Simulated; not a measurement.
InAs (wurtzite), relaxed with r2SCAN in a PAW code. It is hexagonal, P6_3mc (No. 186); a = 4.312 Å, c = 7.079 Å in the conventional setting, 28.50 Å³ an atom. In is surrounded by 4 As at 2.64–2.65 Å; As is surrounded by 4 In at 2.64–2.65 Å.

The axes x, y and z are those of this cell:
```yaml
crystal:
  lattice:
    - [4.31206, 0.00000, 0.00000]
    - [-2.15603, 3.73435, 0.00000]
    - [0.00000, 0.00000, 7.07917]
  atoms:
    - { symbol: In, position: [0.33333, 0.66667, 0.00023] }
    - { symbol: In, position: [0.66667, 0.33333, 0.50023] }
    - { symbol: As, position: [0.33333, 0.66667, 0.37477] }
    - { symbol: As, position: [0.66667, 0.33333, 0.87477] }
```

Unstrained: With HSE06 the gap is 0.398 eV and direct, at Γ. Meshes: HSE06 6×6×4. Strains are changes of length per length. After each strain the atoms were relaxed again with r2SCAN within the symmetry that the strain leaves, so tilts or polar shifts that break it weren't tested; points keep the names that they have in the unstrained zone. Simulation only: spin-unpolarised, and no claim that this is the phase found in nature.

Question: Apply isotropic -0.5 % on every length. How far does the gap move, against the unstrained cell?

Answer: HSE06: the gap goes from 0.398 to 0.489 eV (+0.091 eV).

Question: For epitaxial -2.5 % in the xy plane, how far does the free direction move, and what happens to the gap?

Answer: The normal strain at zero normal stress is +1.37 %, 0.55 of the in-plane strain with the sign turned. HSE06: the gap goes from 0.398 to 0.450 eV (+0.052 eV); with HSE06 the top three valence levels at Γ, grouped 2+1 from the top over 117 meV, become 2+1 over 417 meV.

Spin-orbit coupling is left out, which matters wherever the heavy atoms make up the band edges.

The meshes of the hybrids are coarse, so their gaps aren't converged to the digits shown.

The splittings at Γ are without spin-orbit coupling, which regroups them where it is of like size or larger.

Cost: 3 timed runs behind this (HSE06 single point; inputs of 4 atoms) took 7.8 to 8.1 min of wall time each, on 2 threads of Arm Neoverse N1. Launch command: `dft run input.yaml --threads 2 --pin off --max-ram 2211MiB --backend cpu --events-out ev --progress --plain --runs-dir out`. The hosts were shared, so the times are rough. The program was a development build.
